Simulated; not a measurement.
**MoPt2: from the start to rest**

Aim: in MoPt2, a thin slab cut from a crystal, relax the atoms in a fixed cell, then read levels, charges and fields where it ends.

Computed, not measured: unnamed code, DFT, PBE, dipole correction along c, collinear spin, plane waves, PAW.

## (1) The cell

Cell: a = 4.028 Å, b = 6.289 Å, c = 21.126 Å, α = 90.00°, β = 90.00°, γ = 106.51°. First neighbours, in Å of the first eight atoms: Pt1: 4 Pt at 2.64 to 3.04, 4 Mo at 2.81 to 2.90; Pt2: 5 Mo at 2.54 to 3.01, 7 Pt at 2.65 to 3.05; Pt3: 3 Mo at 2.80 to 3.03, 5 Pt at 2.81 to 3.10; Pt4: 3 Mo at 2.65 to 2.87, 5 Pt at 2.66 to 3.04; Pt5: 5 Mo at 2.59 to 3.13, 7 Pt at 2.64 to 3.10; Pt6: 4 Pt at 2.65 to 2.99, 4 Mo at 2.77 to 2.91; Mo7: 7 Pt at 2.59 to 3.01, 1 Mo at 2.90; Mo8: 10 Pt at 2.54 to 3.03, 2 Mo at 2.69 to 2.90.

Coordinates:

```
CELL_PARAMETERS angstrom
4.02764 0.00000 0.00000
-1.78765 6.02962 0.00000
0.00000 0.00000 21.12649
ATOMIC_POSITIONS crystal
Pt 0.27873 0.51919 0.40340
Pt 0.09900 0.21699 0.50358
Pt 0.93090 0.86316 0.59766
Pt 0.58747 0.16371 0.40234
Pt 0.43125 0.84065 0.48813
Pt 0.24508 0.51752 0.59507
Mo 0.91318 0.85279 0.40607
Mo 0.75395 0.49819 0.49893
Mo 0.60619 0.20232 0.59415
```

It starts from an earlier solution of the starting cell (checkpoint.read).

## (2) The relaxation

The input, input.yaml:

```yaml
crystal:
  lattice:
    - [4.027638, 0.0, 0.0]
    - [-1.787648, 6.029616, 0.0]
    - [0.0, 0.0, 21.12649299]
  atoms:
    - { symbol: Pt, position: [0.278734, 0.519195, 0.40340207] }
    - { symbol: Pt, position: [0.099003, 0.216987, 0.5035826] }
    - { symbol: Pt, position: [0.930901, 0.863156, 0.59766157] }
    - { symbol: Pt, position: [0.587465, 0.163707, 0.40233843] }
    - { symbol: Pt, position: [0.431253, 0.840647, 0.48813239] }
    - { symbol: Pt, position: [0.245085, 0.517524, 0.59506824] }
    - { symbol: Mo, position: [0.913182, 0.852793, 0.40607265], spin: 2.0 }
    - { symbol: Mo, position: [0.753951, 0.498193, 0.49892711], spin: 2.0 }
    - { symbol: Mo, position: [0.606186, 0.202323, 0.59415463], spin: 2.0 }
kpoints:
  mp_grid: { grid: [5, 3, 1], shift: [0.0, 0.0, 0.0] }
magnetization:
  spin_polarized: true
scf:
  occupations: { method: fermi_dirac }
  lower_state_search: "off"
hamiltonian:
  pseudopotentials: { kind: paw }
  xc: pbe
efield:
  axis: 3
  dipole_correction: true
basis:
  ecutwfc: 420
  fft_grid_basis: typed
relax:
  max_steps: 80
  f_tol: 0.03
output:
  forces: true
  stress: true
  eigenvalues: true
  populations: true
  elf: true
  write_potential: true
  volumetric_format: npy
  dos:
    e_range: [-12, 8]
    de: 0.05
    projected: { site_lists: { Mo: [Mo], Pt: [Pt] } }
    method: { smearing: { sigma: 0.1, scheme: gaussian } }
  write_potential_components: true
  bader: false
checkpoint:
  read: saved_state
```

The run is started by

```
$ dft run input.yaml --threads 2 --pin off --max-ram 4096MiB --backend cpu --events-out ev --progress --plain --runs-dir out
```

What it wrote (excerpt; [...] marks lines left out):

```text
Warning: output.stress: scf.convergence.dr2_threshold = 1e-7 eV (the SCF's general default) is looser than the 9e-10 eV advised for a printed stress (1e-10 eV for each atom of the cell: 9). What an SCF threshold leaves in a stress goes as its square root, and in the free energy as the [...]
Warning: checkpoint.read: basis.xc_grid differs: saved 1, current 2 (points along each axis for each point of the dense box; where the key is left out runs that use forces, runs that use the stress, dielectric runs by a finite field, finite-displacement phonons, runs of [...]
Warning: RAYON_NUM_THREADS=2 ignored (pool sized by the plan → 2); use --threads N
[...]
Pseudopotentials: kind: paw
Pseudopotential: Pt, paw, valence charge 18, recommended cutoff 420 eV (normal), Pt.paw
Pseudopotential: Mo, paw, valence charge 14, recommended cutoff 420 eV (normal), Mo.paw
Functional definition: PBE
[...]
Crystal: 9 atoms, lattice volume = 513.059 Å³
Basis set: ecut = 420 eV, 10029 PW (Γ), exchange–correlation on 54×90×288 points (8 copies of the dense FFT grid, shifted against one another)
Bands: 94, of which v1, the nominal top of the filled ones, is band 75 counted from 1 (74 counted from 0)
Symmetry: 1 space group operations
k-points: 8 of 15 (time reversal used)
[...]
Starting moments: Σ|m| = 6 μB on 3 of 9 sites; this step starts from the density that it was given
[...]
SCF iter   1: F=—  HF=-90000.288779 eV  |F-HF|=—  |Δ(HF+E_count)|=         —  Δρ=1.51e-3 (↑1.37e-3 ↓1.51e-3)  dr2=3.30e-2  dr2_m=5.71e-4  M=1.190 μB ∫|m|=1.494 μB  β_m=1.00  ethr=1.82e-5  p=-0.000 e·Å  D=-1.37e-5 V/Å  ΔV_dip=0.00 eV  dr2_dipole=1.83e-4  V_vac-E_F(+/−)=5.50/5.51 eV  [...]
spin=Collinear: LDOS preconditioning applied to the charge; magnetization (m = ρ↑ − ρ↓) channel mixes plain (no charge-response kernel on spin).
[...]
spin-set hold released at iteration 11 (site moments contracting): the magnetisation degrees of freedom join the quasi-Newton model from the next iteration; the mixer history was flushed
[...]
density mixer auto → msr1: a metal under ldos (density of states about μ 1.99 of a free-electron gas's, 96 screened modes)
[...]
relax step   1: F+E_penalty+E_count = -90000.44669994 eV  Δ(F+E_penalty+E_count) = +0.000e0 eV  max|allowed force component| = 2.517e0 eV/Å  Δτ_max = 0.0000 Å  (17 SCF iters, accepted)
[...]
SCF iter   1: F=—  HF=-90001.521176 eV  |F-HF|=—  |Δ(HF+E_count)|=         —  Δρ=9.61e-3 (↑9.61e-3 ↓8.20e-3)  dr2=8.04e-1  dr2_m=2.04e-1  M=0.854 μB ∫|m|=1.153 μB  β_m=1.07  ethr=5.30e-4  p=0.002 e·Å  D=6.46e-4 V/Å  ΔV_dip=-0.01 eV  dr2_dipole=3.96e-2  V_vac-E_F(+/−)=5.00/5.02 eV  [...]
spin=Collinear: LDOS preconditioning applied to the charge; magnetization (m = ρ↑ − ρ↓) channel mixes plain (no charge-response kernel on spin).
```

## (3) More of the same log

Output, continued (excerpt; [...] marks lines left out):

```text
SCF iter   2: F=—  HF=-90001.609745 eV  |F-HF|=—  |Δ(HF+E_count)|=   8.86e-2  Δρ=4.19e-3 (↑4.19e-3 ↓3.93e-3)  dr2=3.56e-1  dr2_m=1.30e-3  M=0.745 μB ∫|m|=1.028 μB  β_m=0.34  ethr=5.30e-4  p=0.002 e·Å  D=7.05e-4 V/Å  ΔV_dip=-0.01 eV  dr2_dipole=2.00e-2  V_vac-E_F(+/−)=5.02/5.03 eV  [...]
density mixer auto → msr1: a metal under ldos (density of states about μ 1.87 of a free-electron gas's, 96 screened modes)
[...]
WARN: the starting moments were not kept: the SCF closed with an absolute magnetisation of 2.4e-3 μB, where they sum to 6 μB in size (3 sites). That is at most 0.1 of that sum. Measured as dr2_m measures the in/out step, that magnetisation stands 4.6e-7 eV from none, at or under the [...]
relax step   2: F+E_penalty+E_count = -90001.60841809 eV  Δ(F+E_penalty+E_count) = -1.162e0 eV  max|allowed force component| = 6.653e-1 eV/Å  Δτ_max = 0.1909 Å  (17 SCF iters, dr2 threshold 1.00e-4 eV, accepted)
[...]
spin=Collinear: LDOS preconditioning applied to the charge; magnetization (m = ρ↑ − ρ↓) channel mixes plain (no charge-response kernel on spin).
[...]
density mixer auto → msr1: a metal under ldos (density of states about μ 1.79 of a free-electron gas's, 96 screened modes)
[...]
SCF iter  15: F=-90001.698845 eV  HF=-90001.698845 eV  |F-HF|=7.79e-9  |Δ(HF+E_count)|=   1.20e-7  Δρ=2.73e-6 (↑2.64e-6 ↓2.73e-6)  dr2=3.43e-8  dr2_m=3.04e-8  M=-0.002 μB ∫|m|=0.003 μB  ethr=7.13e-11  p=-0.001 e·Å  D=-3.22e-4 V/Å  ΔV_dip=0.01 eV  dr2_dipole=2.44e-11  [...]
[...]
```

## (4) More of the same log

The log, continued (excerpt; [...] marks lines left out):

```text
[...]
relax step   3: F+E_penalty+E_count = -90001.69884524 eV  Δ(F+E_penalty+E_count) = -9.043e-2 eV  max|allowed force component| = 6.765e-1 eV/Å  Δτ_max = 0.1469 Å  (15 SCF iters, dr2 threshold 2.77e-5 eV, accepted)
[...]
relax step   5: F+E_penalty+E_count = -90001.77647248 eV  Δ(F+E_penalty+E_count) = -7.507e-4 eV  max|allowed force component| = 3.514e-2 eV/Å  Δτ_max = 0.0165 Å  (12 SCF iters, accepted)
[...]
relax step   6: F+E_penalty+E_count = -90001.77695557 eV  Δ(F+E_penalty+E_count) = -4.831e-4 eV  max|allowed force component| = 5.277e-3 eV/Å  Δτ_max = 0.0079 Å  (9 SCF iters, accepted)
WARN: The input density's exchange-correlation potential varies sharply where the density is thin. Do not read a vacuum level from v_tot or v_xc, or from such a field of the output density. On a cell that repeats whose density bears no net charge and no dipole along the vacuum's axis use [...]
SCF converged after 9 iterations
Magnetization: 0.0003 μB (75.0001 up, 74.9999 down)
[...]
  atom   3  Pt     0.00104218     0.00002585    -0.00191054
  atom   4  Pt    -0.00054545     0.00069341     0.00168650
  atom   5  Pt    -0.00184631    -0.00188133     0.00527748
  atom   6  Pt    -0.00115311    -0.00300914     0.00182568
  atom   7  Mo     0.00002181    -0.00019393    -0.00360533
  atom   8  Mo     0.00031033    -0.00049803     0.00024407
[...]
--- Stress (GPa, compression-positive) ---
       -3.813621      -0.987998      -0.001180
       -0.987998      -3.520573      -0.003836
       -0.001180      -0.003836       0.003026
  P = ⅓ Tr σ = -2.4437 GPa (-24.437 kbar)
--- Band table (eV; the first three rows and the last of 16) ---
[...]
--- Relaxed structure (6 steps of the walk, 6 accepted, 0 SCFs on fresh bases) ---
  F+E_penalty+E_count = -90001.77695557 eV   max|allowed force component| = 5.277e-3 eV/Å
  atoms:
    - { symbol: Pt, position: [0.26655242222241154, 0.5322132834220177, 0.40930782427855433] }
    - { symbol: Pt, position: [0.09501369821622076, 0.18427591401322857, 0.49979747577765493] }
    - { symbol: Pt, position: [0.9221833707734202, 0.8516706631450844, 0.5892018006094291] }
    - { symbol: Pt, position: [0.5990608389926347, 0.18707863765060223, 0.40842825867691396] }
```

## (5) The log goes on

The log, continued:

```text
    - { symbol: Pt, position: [0.4263240330177036, 0.8545104598813373, 0.4978339918875609] }
    - { symbol: Pt, position: [0.2546383204305765, 0.5065626929855179, 0.5883231022506098] }
    - { symbol: Mo, position: [0.9244966144603461, 0.8520691519266935, 0.4151194082954293] }
    - { symbol: Mo, position: [0.7606197923828898, 0.5193932716902713, 0.49881078397149686] }
    - { symbol: Mo, position: [0.5968709095037967, 0.18675092528524645, 0.5825170442523513] }
--- Löwdin populations: 9 sites ---
  site symbol       q [e]    m [muB]
     0     Pt     17.9207    -0.0000
     1     Pt     17.7137     0.0000
     2     Pt     17.9979    -0.0000
     3     Pt     17.9978    -0.0000
     4     Pt     17.7137    -0.0000
     5     Pt     17.9207    -0.0000
     6     Mo     13.8763     0.0001
     7     Mo     13.9320    -0.0000
     8     Mo     13.8763     0.0002
  spilling = 0.007005 (of n_electrons = 150.000000)
```

Wall time 13 min (2 threads of Arm Neoverse V2, shared host); peak memory 1.2 GiB.

Relaxation path:

```tsv
step	energy from step 1 (eV/cell)	largest force component (eV/Å)
1	0.0000	2.5167
2	-1.1617	0.6653
3	-1.2521	0.6765
4	-1.3290	0.0620
5	-1.3298	0.0351
6	-1.3303	0.0053
```

Step 1 is the start.

Largest move: Mo9, 0.26 Å.

## (6) States by energy

Counts of states in windows (eV from the Fermi level; Gaussian smearing of 0.1 eV), total and projected:

```tsv
from	to	total	Mo d	Pt s	Pt d
-8.0	-7.0	1.00	0.04	0.64	0.07
-7.0	-6.0	4.14	0.70	1.23	1.90
-6.0	-5.0	11.85	1.78	1.22	8.21
-5.0	-4.0	9.84	1.63	0.42	7.37
-4.0	-3.0	12.64	1.90	0.36	9.94
-3.0	-2.0	14.43	2.71	0.48	10.85
-2.0	-1.0	14.35	2.52	0.63	10.84
-1.0	0.0	9.14	3.76	0.80	3.91
0.0	1.0	11.10	6.52	0.46	3.30
1.0	2.0	9.01	5.37	0.66	2.05
2.0	3.0	4.19	1.45	0.89	0.52
3.0	4.0	2.89	0.42	0.66	0.20
4.0	5.0	4.11	0.40	0.94	0.20
```

## (7) How the electrons are shared

Gathered by element (positive charge: electrons given up): Löwdin charges also hold the electrons that the projection spills.

```tsv
element	atoms	Löwdin charge (e)
Pt	6	0.00 to +0.29
Mo	3	+0.07 to +0.12
```

The Löwdin projection spills 0.7 % of the electrons and depends on the orbitals chosen; where it disagrees with Bader's partition, neither is an observable.

## (8) Maps of the fields

Maps in the plane spanned by a and c at height 0.184 along b (axes of the input's cell), one cell: a runs left to right (12 points from zero), c bottom to top (26 points), 90° apart. These are the smooth PAW fields, not the true ones near the nuclei.

Valence density. Ten steps from '0' (0.00 e/Å³) to '9' (12.00 e/Å³), finer at the low end (step k begins (100^(k/10) - 1)/99 of the way up):
```
000000000000
000000000000
000000000000
000000000000
000000000000
000000000000
000000000000
000000000000
000000000000
111123566421
212236888742
565433344334
999842211247
565432333333
111236899742
111135788632
000001121110
000000000000
000000000000
000000000000
000000000000
000000000000
000000000000
000000000000
000000000000
000000000000
```

ELF. Ten even steps from '0' (0.00) to '9' (0.72):
```
000000000000
000000000000
000000000000
000000000000
000000000000
000000000000
000000000000
000000000000
222210000012
333213898512
333228948932
566553333355
999843222347
566333344333
222346999843
212346898743
111233333332
000011111110
000000000000
000000000000
000000000000
000000000000
000000000000
000000000000
000000000000
000000000000
```

Atoms within 0.2 Å of the plane, in fractions of a and c: Pt at (0.10, 0.50), Pt at (0.60, 0.41), Mo at (0.60, 0.58).

At the density minimum on some short contacts:

```tsv
contact	length (Å)	minimum at (fraction)	density (e/Å³)	ELF
Pt5–Mo7	2.664	0.53	0.452	0.34
Mo7–Mo8	2.675	0.50	0.449	0.38
Pt2–Pt6	2.698	0.50	0.430	0.28
```

```
fraction  Pt5–Mo7  Mo7–Mo8  Pt2–Pt6
     0.2     6.26     4.72     6.19
     0.3     2.21     1.81     2.01
     0.4     0.74    0.629    0.614
     0.5    0.461    0.449     0.43
     0.6    0.566    0.628    0.664
     0.7     1.68     1.84     2.12
     0.8     4.63     4.78     6.33
```

(Smooth valence density in e/Å³ at fractions of each contact.)

Plane means along the normal (potential in eV from the Fermi level):

```
height (Å)  potential (eV)  density (e/Å³)
       0.0            4.99           0.000
       0.8            4.99           0.000
       1.6            4.99           0.000
       2.4            4.99           0.000
       3.2            4.99           0.000
       4.0            4.99           0.000
       4.8            4.99           0.000
       5.6            4.97           0.001
       6.4            4.85           0.005
       7.2            3.85           0.044
       8.0           -5.43           0.512
       8.8          -19.10           1.710
       9.6           -5.04           0.489
      10.4          -19.09           1.650
      11.2           -9.52           0.757
      12.0          -13.56           1.130
      12.8          -14.81           1.310
      13.6            2.12           0.116
      14.4            4.64           0.013
      15.1            4.94           0.002
      15.9            4.98           0.000
      16.7            4.99           0.000
      17.5            4.99           0.000
      18.3            4.99           0.000
      19.1            4.99           0.000
      19.9            4.99           0.000
      20.7            4.99           0.000
```

## (9) Results

| quantity | value |
| --- | --- |
| moves | 5 |
| energy gained | 147.8 meV/atom |
| largest move | 0.26 Å (Mo9) |
| space group (0.01 Å), before / after | P1 / P-1 |
| character | metal |
| density of states, mean within 0.25 eV of the Fermi level | 11 per eV per cell |
| moments | none |
| work function, upper / lower face | 4.99 / 4.99 eV |

What this shows: In the fixed cell the largest move of an atom is 0.26 Å; the energy fell by 147.8 meV per atom. Within 0.01 Å the space group went from P1 to P-1. Bands cross the Fermi level: a metal; within 0.25 eV of the Fermi level the density of states averages 11 per eV per cell, mostly Mo d (57 %) and Pt d (30 %). The work function is 4.99 eV on the upper face and 4.99 eV on the lower; the faces are alike. The state carries no moments.

Limits of this run: the exchange-correlation potential is rough where the density is thin; the k mesh is coarse for a cell without a gap; the SCF threshold is loose for a stress; stress is the mean over slab and vacuum.
